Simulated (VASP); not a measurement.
**Vibrations of ZnO (zincite) at several levels of theory**

Aim: the vibrations of ZnO (zincite) at the zone centre, at several levels of theory. The starting structure is a measured crystal structure from the Crystallography Open Database.

Program: VASP 6.6.1. Level of theory: Kohn-Sham DFT with plane waves and PAW; LDA, PBEsol, PBE, PBEsol + D3(BJ), r2SCAN and r2SCAN + rVV10. Results are calculated unless marked as measured.

### 1. Set-up

Symmetry: P6_3mc, No. 186, hexagonal system. Conventional cell: a = 3.249 Å, b = 3.249 Å, c = 5.206 Å, α = 90.00°, β = 90.00°, γ = 120.00°. Nearest to Zn lie 4 O at 1.97 to 1.98 Å. Nearest to O lie 4 Zn at 1.97 to 1.98 Å. Farther neighbours and most contacts between anions are not listed.

Structure file:

```xyz
4
Lattice="3.2493 0.0000 0.0000 -1.6247 2.8140 0.0000 0.0000 0.0000 5.2057" Properties=species:S:1:pos:R:3 pbc="T T T"
Zn    1.6247    0.9380    0.0000
Zn    0.0000    1.8760    2.6029
O     0.0000    1.8760    4.5759
O     1.6247    0.9380    1.9730
```

### 2. Modes with LDA

LDA, the lowest rung, knows the local density alone. The cell comes from a relaxation at this level, not shown (45.69 Å³).

INCAR

```
SYSTEM = ZnO
PREC = Accurate
ENCUT = 520
EDIFF = 1E-08
NELM = 100
ISMEAR = 0
SIGMA = 0.03
LREAL = .FALSE.
ALGO = Normal
GGA = CA
NBANDS = 24
LORBIT = 11
LWAVE = .FALSE.
LCHARG = .FALSE.
KPAR = 8
IBRION = 8
LEPSILON = .TRUE.
LPEAD = .TRUE.
ISIF = 2
```

POSCAR

```
ZnO
1.0
    3.1956798486      0.0000000000      0.0000000000
   -1.5978399243      2.7675399312      0.0000000000
    0.0000000000      0.0000000000      5.1657050116
Zn O
2 2
Direct
    0.6666666667      0.3333333333      0.0002688976
    0.3333333333      0.6666666667      0.5002688976
    0.3333333333      0.6666666667      0.8787411024
    0.6666666667      0.3333333333      0.3787411024
```

KPOINTS

```
Automatic mesh
0
Gamma
12 12 6
0 0 0
```

Potentials, in the order of the species: Zn and O (LDA family, release 64).

Started as:

```console
> mpirun -np 8 vasp_std
```

What it wrote:

```text
[banner, memory and clock lines left out]
running    8 mpi-ranks, on    1 nodes
 distrk:  each k-point on    1 cores,    8 groups
 distr:  one band on    1 cores,    1 groups

 POSCAR found type information on POSCAR ZnO
 POSCAR found :  2 types and       4 ions
|                                                                             |
|           W    W    AA    RRRRR   N    N  II  N    N   GGGG   !!!           |
|           W    W   A  A   R    R  NN   N  II  NN   N  G    G  !!!           |
|           W    W  A    A  R    R  N N  N  II  N N  N  G       !!!           |
|           W WW W  AAAAAA  RRRRR   N  N N  II  N  N N  G  GGG   !            |
|           WW  WW  A    A  R   R   N   NN  II  N   NN  G    G                |
|           W    W  A    A  R    R  N    N  II  N    N   GGGG   !!!           |
|                                                                             |
|     For optimal performance we recommend to set                             |
|       NCORE = 2 up to number-of-cores-per-socket                            |
|     NCORE specifies how many cores store one orbital (NPAR=cpu/NCORE).      |
|     This setting can greatly improve the performance of VASP for DFT.       |
|     The default, NCORE=1 might be grossly inefficient on modern             |
|     multi-core architectures or massively parallel machines. Do your        |
|     Unfortunately you need to use the default for GW and RPA                |
|     calculations (for HF NCORE is supported but not extensively tested      |
|     yet).                                                                   |
|                                                                             |

 LDA part: xc-table for (Slater(with rela. corr.)+CA(PZ))
 , standard interpolation
 POSCAR, INCAR and KPOINTS ok, starting setup
 FFT: planning ... GRIDC
 FFT: planning ... GRID_SOFT
 FFT: planning ... GRID
 WAVECAR not read
 entering main loop
       N       E                     dE             d eps       ncg     rms          rms(c)
DAV:   1     0.273270527424E+03    0.27327E+03   -0.18734E+04  3752   0.222E+03
DAV:   2     0.183032512435E+01   -0.27144E+03   -0.25778E+03  3984   0.423E+02
DAV:   3    -0.238535148661E+02   -0.25684E+02   -0.25489E+02  4160   0.138E+02
DAV:   4    -0.242304781553E+02   -0.37696E+00   -0.37680E+00  4216   0.175E+01
DAV:   5    -0.242327266590E+02   -0.22485E-02   -0.22485E-02  4184   0.130E+00    0.154E+01
DAV:   6    -0.210833078287E+02    0.31494E+01   -0.82794E+00  6272   0.658E+01    0.988E+00
DAV:   7    -0.212201449946E+02   -0.13684E+00   -0.25093E+00  3792   0.175E+01    0.576E+00
DAV:   8    -0.212095091601E+02    0.10636E-01   -0.65478E-01  4912   0.751E+00    0.168E+00
DAV:   9    -0.211564142191E+02    0.53095E-01   -0.12672E-01  5544   0.706E+00    0.335E-01
DAV:  10    -0.211587813757E+02   -0.23672E-02   -0.40698E-02  3688   0.145E+00    0.103E-01
DAV:  11    -0.211586864951E+02    0.94881E-04   -0.66434E-04  4336   0.234E-01    0.238E-02
DAV:  12    -0.211586889476E+02   -0.24526E-05   -0.46751E-05  4104   0.172E-01    0.901E-03
DAV:  13    -0.211586907997E+02   -0.18521E-05   -0.70959E-06  5704   0.773E-02    0.122E-02
DAV:  14    -0.211586886073E+02    0.21924E-05   -0.38801E-06  4856   0.197E-02    0.319E-03
DAV:  15    -0.211586885464E+02    0.60956E-07   -0.82975E-07  3888   0.732E-03    0.122E-03
DAV:  16    -0.211586885247E+02    0.21690E-07   -0.94980E-09  2864   0.128E-03    0.950E-04
DAV:  17    -0.211586885043E+02    0.20342E-07   -0.72161E-08  4904   0.269E-03    0.175E-04
DAV:  18    -0.211586884993E+02    0.50040E-08   -0.72815E-09  1936   0.973E-04
   1 F= -.21158688E+02 E0= -.21158688E+02  d E =-.113949E-14
 Linear response reoptimize wavefunctions to high precision
DAV:   1    -0.211586884985E+02    0.83310E-09   -0.10844E-09  1984   0.305E-04
DAV:   2    -0.211586884985E+02   -0.63665E-11   -0.96052E-11  1928   0.912E-05
 Linear response to external field (no local field effect), progress :
  Direction:   1
       N       E                     dE             d eps       ncg     rms          rms(c)
RMM:   1    -0.404134489241E+00   -0.40413E+00   -0.16072E+00  3764   0.484E+00
RMM:   2    -0.466274078168E+00   -0.62140E-01   -0.15245E-02  3791   0.120E+00
RMM:   3    -0.468106987556E+00   -0.18329E-02   -0.17550E-03  3838   0.199E-01
RMM:   4    -0.468125296590E+00   -0.18309E-04   -0.47656E-05  4073   0.323E-02
RMM:   5    -0.468126018291E+00   -0.72170E-06   -0.36085E-06  4100   0.568E-03
RMM:   6    -0.468126010840E+00    0.74502E-08   -0.26204E-07  3607   0.116E-03
RMM:   7    -0.468126009311E+00    0.15293E-08   -0.11865E-08  1153   0.254E-04
 change of polarisation eV/A/(eV/A) component  1 :     0.936    -0.297    -0.117
 dielectric tensor                  component  1 :     4.708    -1.175    -0.465
 Linear response to external field (no local field effect), progress :
  Direction:   2
       N       E                     dE             d eps       ncg     rms          rms(c)
RMM:   1    -0.502950466773E+00   -0.50295E+00   -0.20261E+00  3738   0.490E+00
RMM:   2    -0.580734130345E+00   -0.77784E-01   -0.17107E-02  3791   0.123E+00
RMM:   3    -0.582834255091E+00   -0.21001E-02   -0.19363E-03  3862   0.207E-01
RMM:   4    -0.582852346920E+00   -0.18092E-04   -0.53436E-05  4061   0.326E-02
[...]
Linear response progress:
  Degree of freedom:   1/  4
       N       E                     dE             d eps       ncg     rms          rms(c)
RMM:   1    -0.210802573145E+00   -0.21080E+00    0.30104E-02 37874   0.259E+00
RMM:   2    -0.209045134004E+00    0.17574E-02   -0.40289E-03 30937   0.618E-01    0.216E-01
RMM:   3    -0.208792175712E+00    0.25296E-03   -0.18759E-04 36484   0.993E-02    0.128E-01
RMM:   4    -0.208366296274E+00    0.42588E-03   -0.14742E-05 35230   0.352E-02    0.376E-03
RMM:   5    -0.208353834690E+00    0.12462E-04   -0.82040E-07 37906   0.645E-03    0.130E-03
RMM:   6    -0.208350981471E+00    0.28532E-05   -0.66099E-08 35109   0.184E-03    0.270E-04
RMM:   7    -0.208350642433E+00    0.33904E-06   -0.10023E-08 38150   0.414E-04    0.790E-05
RMM:   8    -0.208350157547E+00    0.48489E-06    0.42627E-08 36011   0.103E-04    0.187E-05
RMM:   9    -0.208350175546E+00   -0.17999E-07    0.23561E-08 38025   0.337E-05    0.620E-06
RMM:  10    -0.208350232337E+00   -0.56792E-07    0.20576E-08 35695   0.130E-05    0.149E-06
RMM:  11    -0.208350210121E+00    0.22216E-07    0.35141E-09 29737   0.873E-06    0.455E-07
RMM:  12    -0.208350184066E+00    0.26055E-07   -0.33887E-10 17902   0.748E-06    0.861E-08
 first order change of Fermi-energy   0.11996E-04
 force on displaced ion       1 direction 1 :  -8.498   0.000   0.000
 Born effective charge ion    1 direction 1 :   2.074  -0.000  -0.000
 Linear response progress:
  Degree of freedom:   2/  4
       N       E                     dE             d eps       ncg     rms          rms(c)
RMM:   1    -0.222187044380E+00   -0.22219E+00    0.31595E-02  8699   0.265E+00
RMM:   2    -0.218283949860E+00    0.39031E-02   -0.39769E-03  7039   0.681E-01    0.210E-01
RMM:   3    -0.217919429874E+00    0.36452E-03   -0.33773E-04  7969   0.131E-01    0.127E-01
RMM:   4    -0.217446145484E+00    0.47328E-03   -0.26825E-04  8225   0.917E-02    0.329E-02
RMM:   5    -0.217338886820E+00    0.10726E-03    0.44785E-05  7572   0.237E-02    0.548E-03
RMM:   6    -0.217352318622E+00   -0.13432E-04   -0.24089E-05  8735   0.707E-03    0.261E-03
RMM:   7    -0.217353393476E+00   -0.10749E-05    0.82798E-06  7786   0.332E-03    0.762E-04
RMM:   8    -0.217354875221E+00   -0.14817E-05   -0.12862E-06  8653   0.103E-03    0.212E-04
RMM:   9    -0.217354895757E+00   -0.20536E-07   -0.19087E-07  8500   0.305E-04    0.606E-05
RMM:  10    -0.217354982671E+00   -0.86915E-07   -0.10166E-07  8048   0.107E-04    0.158E-05
RMM:  11    -0.217354866463E+00    0.11621E-06   -0.68226E-08  8756   0.427E-05    0.338E-06
RMM:  12    -0.217354925220E+00   -0.58756E-07   -0.50561E-08  8235   0.132E-05    0.120E-06
RMM:  13    -0.217354969335E+00   -0.44116E-07    0.68544E-09  6733   0.861E-06    0.315E-07
RMM:  14    -0.217354912320E+00    0.57015E-07    0.11327E-09  4038   0.722E-06    0.157E-07
RMM:  15    -0.217354937272E+00   -0.24952E-07   -0.32756E-10  3774   0.721E-06    0.403E-08
 first order change of Fermi-energy   0.28495E+00
 force on displaced ion       1 direction 3 :   0.000  -0.000 -12.444
 Born effective charge ion    1 direction 3 :   0.000   0.000   2.130
 Linear response progress:
  Degree of freedom:   3/  4
       N       E                     dE             d eps       ncg     rms          rms(c)
RMM:   1    -0.359083434543E+00   -0.35908E+00    0.56506E-01 46426   0.422E+00
RMM:   2    -0.350489348323E+00    0.85941E-02   -0.10678E-02 29898   0.109E+00    0.234E-01
RMM:   3    -0.351665073166E+00   -0.11757E-02   -0.99501E-04 34900   0.240E-01    0.130E-01
RMM:   4    -0.352977099205E+00   -0.13120E-02   -0.30197E-04 30596   0.111E-01    0.172E-02
RMM:   5    -0.352984305754E+00   -0.72065E-05   -0.13284E-05 36937   0.267E-02    0.371E-03
RMM:   6    -0.352899045949E+00    0.85260E-04   -0.87269E-07 30862   0.691E-03    0.980E-04
RMM:   7    -0.352898347049E+00    0.69890E-06   -0.15179E-07 37380   0.190E-03    0.354E-04
RMM:   8    -0.352896386846E+00    0.19602E-05    0.60693E-10 37136   0.381E-04    0.684E-05
RMM:   9    -0.352895391289E+00    0.99556E-06   -0.71956E-09 33167   0.101E-04    0.205E-05
RMM:  10    -0.352895726821E+00   -0.33553E-06    0.12281E-09 33128   0.556E-05    0.483E-06
RMM:  11    -0.352895806482E+00   -0.79660E-07   -0.33027E-09 37280   0.242E-05    0.294E-06
RMM:  12    -0.352895741719E+00    0.64763E-07   -0.10047E-08 33133   0.141E-05    0.680E-07
RMM:  13    -0.352895744630E+00   -0.29113E-08   -0.68529E-09 18220   0.110E-05    0.196E-07
 first order change of Fermi-energy   0.77435E-05
 force on displaced ion       3 direction 1 :  -9.073  -0.000   0.000
 Born effective charge ion    3 direction 1 :  -2.075   0.000   0.000
 Linear response progress:
  Degree of freedom:   4/  4
       N       E                     dE             d eps       ncg     rms          rms(c)
RMM:   1    -0.378680479131E+00   -0.37868E+00    0.56766E-01 10574   0.416E+00
RMM:   2    -0.369132152401E+00    0.95483E-02   -0.10721E-02  6739   0.111E+00    0.330E-01
RMM:   3    -0.370127808269E+00   -0.99566E-03   -0.14168E-03  7266   0.275E-01    0.167E-01
RMM:   4    -0.371204043724E+00   -0.10762E-02   -0.42141E-04  7004   0.131E-01    0.392E-02
RMM:   5    -0.371329594052E+00   -0.12555E-03   -0.26394E-05  8276   0.316E-02    0.105E-02
RMM:   6    -0.371212865507E+00    0.11673E-03   -0.69152E-06  7367   0.171E-02    0.221E-03
RMM:   7    -0.371229464100E+00   -0.16599E-04   -0.19089E-06  7816   0.471E-03    0.692E-04
RMM:   8    -0.371234457475E+00   -0.49934E-05   -0.26316E-07  7653   0.165E-03    0.427E-04
RMM:   9    -0.371228910053E+00    0.55474E-05    0.66004E-08  7211   0.545E-04    0.559E-05
RMM:  10    -0.371228550292E+00    0.35976E-06   -0.15007E-08  8444   0.150E-04    0.301E-05
RMM:  11    -0.371228847970E+00   -0.29768E-06    0.12327E-09  7319   0.587E-05    0.788E-06
RMM:  12    -0.371228826018E+00    0.21951E-07   -0.42696E-09  7985   0.264E-05    0.382E-06
RMM:  13    -0.371228882058E+00   -0.56039E-07   -0.73941E-10  7791   0.175E-05    0.206E-06
RMM:  14    -0.371228902191E+00   -0.20134E-07    0.55257E-11  7669   0.138E-05    0.918E-07
RMM:  15    -0.371228890593E+00    0.11599E-07   -0.29000E-10  4776   0.115E-05    0.211E-07
RMM:  16    -0.371228848329E+00    0.42264E-07   -0.76926E-10  4404   0.114E-05    0.782E-08
 first order change of Fermi-energy  -0.28511E+00
 force on displaced ion       3 direction 3 :  -0.000  -0.000 -12.614
 Born effective charge ion    3 direction 3 :   0.000   0.000  -2.129
 Born effective charges drift removed
 Linear response finished
```

Run time: 3.9 min. Hardware: 8 MPI ranks of AMD EPYC 9R14 (Zen 4), shared host; peak memory 8.8 GiB; 29 min of CPU time.

Lines that name or quote the potential files are left out of all logs, and their timing lines are given in words.

[end of part 1 of 3]

[Lines on the potential files, build, host, timing and source positions are cut from VASP's logs without a mark.]

[Logs are printed without paths, hosts, clocks, repeated set-up lines and the standing remarks that a program may print on its own settings, such as how far it seeks lower states.]

[Hosts, paths, dates, database ids (printed as entryN), source tags and the programs' standing remarks are cut or masked in the printed files.]
